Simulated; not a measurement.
# Trial structures of BeSnS2

BeSnS2 was placed in 4 structures, borrowed from other compounds or built from prototypes, and relaxed with PBEsol and then r2SCAN+rVV10, symmetry kept. Energies are static, from a final single point; gaps are the least over its mesh and special points. All cells are spin-unpolarised, without nuclear motion, and some may be hypothetical.

```csv
start,ends in,volume (Å³/atom),"energy, r2SCAN+rVV10 (meV/atom)","gap, r2SCAN+rVV10 (eV)",shaken (PBEsol)
AlCuO2 type (No. 166),R-3m,18.13,330,metal,falls 292 meV
GaCuS2 type (No. 122),I-42d,19.41,18,0.43,falls 120 meV
LiGaO2 type (No. 166),R-3m,17.75,266,metal,falls 290 meV
InAgSe2 type (No. 160),R3m,22.82,0,1.21,falls 34 meV
```
Energies count from the lowest cell; the last column tells what a randomly displaced small cell does when relaxed without symmetry, which tests only the distortions that fit it.

Of the symmetric cells the lowest is the one started from InAgSe2 type (No. 160), which ends in R3m (No. 160), 18 meV an atom below the next (GaCuS2 type (No. 122)). PBEsol's relaxations put the cell from GaCuS2 type (No. 122) lowest instead. With PBEsol alone and the shaken cells counted, the lowest of the cells computed is the shaken one from GaCuS2 type (No. 122) (Cc), about 120 meV an atom below the lowest symmetric cell, that from GaCuS2 type (No. 122). Other structures, not tried here, could lie lower.

The cells shaken are PBEsol's, whose volumes can differ from those tabled by ten per cent. The falls are PBEsol's, in meV an atom on the shaken cell's own mesh; a cell that falls isn't a minimum, and its place in the table may change once it distorts.

The cells in order of energy (the first three):
- InAgSe2 type (No. 160): R3m, 22.82 Å³ an atom. Be is surrounded by 4 S at 2.07–2.61 Å; Sn is surrounded by 3 S at 2.56 Å; S is surrounded by 3 Be at 2.07 Å; S is surrounded by 3 Sn at 2.56 Å and 1 Be at 2.61 Å.
- GaCuS2 type (No. 122): I-42d, 19.41 Å³ an atom. Be is surrounded by 4 S at 2.11 Å; Sn is surrounded by 4 S at 2.87 Å; S is surrounded by 2 Be at 2.11 Å and 2 Sn at 2.87 Å.
- LiGaO2 type (No. 166): R-3m, 17.75 Å³ an atom. Around Be lie 6 S at 2.39 Å; around Sn lie 6 S at 2.87 Å; around S lie 3 Be at 2.39 Å and 3 Sn at 2.87 Å.

The lowest symmetric cell:
```
Be Sn S
1.0
     1.77265    1.02344    8.38592
    -1.77265    1.02344    8.38592
     0.00000   -2.04688    8.38592
Be Sn S
1 1 2
Direct
  0.49836 0.49836 0.49836
  0.99659 0.99659 0.99659
  0.15282 0.15282 0.15282
  0.60223 0.60223 0.60223
```

No spin-orbit coupling is included; it can move band edges with weight on the heavy atoms by tenths of an eV.

Wall time of the runs with 4 to 8 atoms in the input: r2SCAN+rVV10 single point (4 runs), 9.8 to 48 s each; r2SCAN+rVV10 relaxation (4 runs), 44 s to 4.3 min each; PBEsol relaxation (8 runs), 10 s to 8.6 min each. They ran on 2 to 4 threads of various Arm Neoverse and Intel Xeon processors. Launch command of the longest: `dft run input.yaml --threads 2 --pin off --max-ram 2211MiB --backend cpu --events-out ev --progress --plain --runs-dir out`. This isn't a like-for-like benchmark. The hosts were shared with other jobs. The program was a development build.
